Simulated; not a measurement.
**Trial structures of Ga2Te3O: starts and ends**

Method: DFT PBE, scalar-relativistic, plane waves, PAW. Settings: cutoff 420 eV, Γ-centred meshes spaced at most about 0.3 Å⁻¹, and about 0.25 Å⁻¹ or finer for metals (2π included), Gaussian smearing. No spin polarisation in the final relaxations.

Each guess was relaxed in cell and atoms at zero pressure, within the symmetry of its start. Temperature and zero-point effects are left out. Coordination counts O or Te atoms around Ga (for each partner element, those within 1.25 times its shortest distance or 1.15 times the sum of covalent radii, where it is the nearest in units of that sum or under 1.3; the shortest distance is added where it exceeds 1.18 times the sum of covalent radii).

```csv
guess,made from,start group,V start (Å³/atom),end group,V end (Å³/atom),coordination at the end,gap on mesh (eV),E over the lowest end (meV/atom)
1,random cell,Cmmm,30.4,Cmmm,34.8,Ga 4 from 3.1 Å,0,131
2,NaSn2Pd3 type,P6mm,25.3,?,?,?,?,?
3,random cell,P6/mmm,28.7,P6/mmm,40.1,Ga 3,0,812
4,CsAu3S2 type,P-3m1,28.2,P6/mmm,29.9,Ga 6 from 3.4 Å,0,585
5,Li3GdBi2 type,P-3m1,28.0,P-3m1,22.9,Ga 3,0,0
6,Y2Al3Fe type,R-3m,27.5,R-3m,24.1,Ga 3,0,193
```

Guess 2 as it starts:

```
Ga Te O
1.0
     6.19507    0.00000    0.00000
    -3.09753    5.36509    0.00000
     0.00000    0.00000    4.57556
Ga Te O
2 3 1
Direct
  0.66667 0.33333 0.49615
  0.33333 0.66667 0.49615
  0.00000 0.50000 0.99502
  0.50000 0.00000 0.99502
  0.50000 0.50000 0.99502
  0.00000 0.00000 0.19263
```

**Question.** Fill in the missing row: what does this guess relax into, and where does it rank?

**Answer.** It ends in space group P6mm (No. 183), with a = 6.018 Å, c = 5.889 Å, 30.8 Å³/atom and no gap. It lies 0.50 eV/atom over the lowest end, above guess 6 and below guess 4. The shortest distance is 3.01 Å (Te–O and Te–Te) in this end and 2.49 Å (Ga–O) in the lowest (guess 5). This end holds Te–Te nets (shortest 3.01 Å); in the lowest (guess 5) the shortest Te–Te distance is 3.09 Å, near bonding range too.

```
CELL_PARAMETERS angstrom
6.01794 0.00000 0.00000
-3.00897 5.21169 0.00000
0.00000 0.00000 5.88862
ATOMIC_POSITIONS crystal
Ga 0.66667 0.33333 0.48097
Ga 0.33333 0.66667 0.48097
Te 0.00000 0.50000 0.04827
Te 0.50000 0.00000 0.04827
Te 0.50000 0.50000 0.04827
O 0.00000 0.00000 0.06324
```

The zero of energy is the elements' standard structures at the same level (O₂ as a molecule); no fitted shifts are applied.

**Question.** Is the lowest end bound against the elements?

**Answer.** Yes: its formation energy is −0.11 eV/atom. It lies below the elements, which doesn't yet make it stable against other compounds or structures.

Weakly bound directions are ill-defined at this level, which has no dispersion term (Cmmm, P6mm), and this can change margins and order among such cells. Spin–orbit coupling, which can matter for Te, is left out. A magnetic state wasn't ruled out in cells without spin, among them P6/mmm at 29.9 Å³/atom, P6/mmm at 40.1 Å³/atom. The reference form of Te is held partly by dispersion forces, which this level lacks. Cells relaxed within their symmetry can be saddle points. A lower structure may well exist outside this small set. Some candidate types were left out of the draw beforehand, so a known form may be missing.

Cost: 6 of the runs behind this (PBE cell relaxation; inputs of 6 atoms) took 75 s to 16 min of wall time each (median 7.5 min), on one thread of AMD EPYC (Zen 3). Launch command: `dft run input.yaml --threads 1 --pin off --max-ram 2560MiB --backend cpu --events-out ev --progress --plain --runs-dir out`. The hosts were shared, so the times are rough. The program was a development build.
